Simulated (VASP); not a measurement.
## MgH2 (distorted fluorite): one LDA single-point calculation in two programs

```cif
data_structure
_symmetry_space_group_name_H-M 'P 1'
_symmetry_Int_Tables_number 1
_cell_length_a 3.3621
_cell_length_b 3.3677
_cell_length_c 3.3045
_cell_angle_alpha 60.368
_cell_angle_beta 60.536
_cell_angle_gamma 61.304
_cell_volume 26.89
loop_
_atom_site_label
_atom_site_type_symbol
_atom_site_fract_x
_atom_site_fract_y
_atom_site_fract_z
_atom_site_occupancy
Mg1 Mg 0.93080 0.00470 0.95020 1
H1 H 0.22050 0.22670 0.28520 1
H2 H 0.84960 0.73450 0.73260 1
```

Datasets and cutoffs are each program's own. VASP's cell holds 4 valence electrons and the unnamed code's 12. LDA means the Perdew–Zunger form with relativistic exchange in VASP and the Perdew–Wang form in the unnamed code. The unnamed code's stress includes a Pulay correction; VASP's doesn't.

Cutoffs: 520 eV in VASP, 420 eV in the unnamed code. k meshes: 8×8×8 and 8×8×8.

```csv
,VASP,unnamed code
gap between bands v and c on the k mesh,-1.36 eV (bands overlap: a metal),-1.35 eV (bands overlap: a metal)
least direct gap on the k mesh,1.74 eV,1.74 eV
pressure,4.7 GPa,5.2 GPa
largest force,2.83 eV/Å,2.79 eV/Å
```

Forces (eV/Å), VASP:

```
atom      Fx      Fy      Fz
  Mg   2.063   1.644   1.037
   H  -0.459  -0.216   0.734
   H  -1.604  -1.428  -1.771
```

unnamed code:

```csv
atom,Fx,Fy,Fz
Mg,2.035,1.621,1.021
H,-0.455,-0.209,0.731
H,-1.580,-1.411,-1.752
```

Cost: the LDA single point behind this (3 atoms in its input) took 64 s of wall time on one MPI rank of Intel Xeon Platinum 8488C. Launch command: `mpirun -np 1 vasp_std`. The host was shared with other jobs.
